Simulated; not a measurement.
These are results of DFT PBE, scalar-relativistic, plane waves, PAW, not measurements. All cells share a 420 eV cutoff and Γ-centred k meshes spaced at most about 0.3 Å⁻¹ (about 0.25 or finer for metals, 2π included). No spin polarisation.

Each guess is relaxed in cell and atoms at zero pressure, on a coarse mesh first where it starts far from rest and then on a converged one. The steps can't lower the symmetry of the start, but it can rise. Energies are static (0 K, no zero-point motion).

Two unrelaxed guesses for Ga₃BSb₄:

Guess 1.

```
Ga B Sb
1.0
     4.00537    0.00000    0.00000
    -2.00268    3.46875    0.00000
     0.00000    0.00000   13.22534
Ga B Sb
3 1 4
Direct
  0.66667 0.33333 0.25034
  0.66667 0.33333 0.75034
  0.33333 0.66667 0.00034
  0.33333 0.66667 0.50034
  0.66667 0.33333 0.43711
  0.66667 0.33333 0.93711
  0.33333 0.66667 0.18711
  0.33333 0.66667 0.68711
```

Guess 2.

```
Ga B Sb
1.0
     5.68514    0.00000    0.00000
     0.00000    5.68514    0.00000
     0.00000    0.00000    5.68514
Ga B Sb
3 1 4
Direct
  0.00000 0.50000 0.50000
  0.50000 0.00000 0.50000
  0.50000 0.50000 0.00000
  0.00000 0.00000 0.00000
  0.75000 0.75000 0.25000
  0.75000 0.25000 0.75000
  0.25000 0.75000 0.75000
  0.25000 0.25000 0.25000
```

Problem. Which guess leads to the lower structure, and by how much?

Solution. Guess 2 ends lower, by 46 meV/atom. Guess 1: P3m1 at 23.0 Å³/atom → P3m1 at 26.9 Å³/atom; Guess 2: P-43m at 23.0 Å³/atom → P-43m at 26.7 Å³/atom. Counting Sb atoms around B and Ga (those within 1.25 times the shortest such distance or 1.15 times the sum of covalent radii), the end of guess 1 and the end of guess 2 both have Ga 4, B 4. End of guess 1. Conventional cell: a = 4.212 Å, c = 14.013 Å. Around Ga on its first site lie 4 Sb at 2.62–2.69 Å; B has 1 Sb at 2.32 Å and 3 Sb at 2.53 Å; Sb on its first site is surrounded by 3 B at 2.53 Å and 1 Ga at 2.69 Å; 5 more sites not described. End of guess 2. Conventional cell: a = 5.979 Å. Ga is surrounded by 4 Sb at 2.67 Å; B is surrounded by 4 Sb at 2.38 Å; Sb is surrounded by 1 B at 2.38 Å and 3 Ga at 2.67 Å.

Ends held by symmetry can be saddle points. Even the lowest of the cells shown lies +0.06 eV/atom against the elements. These runs have no spin–orbit coupling, which can matter for Sb. Some structure types and database cells were kept out of the candidates from the start, so a known form may be missing.
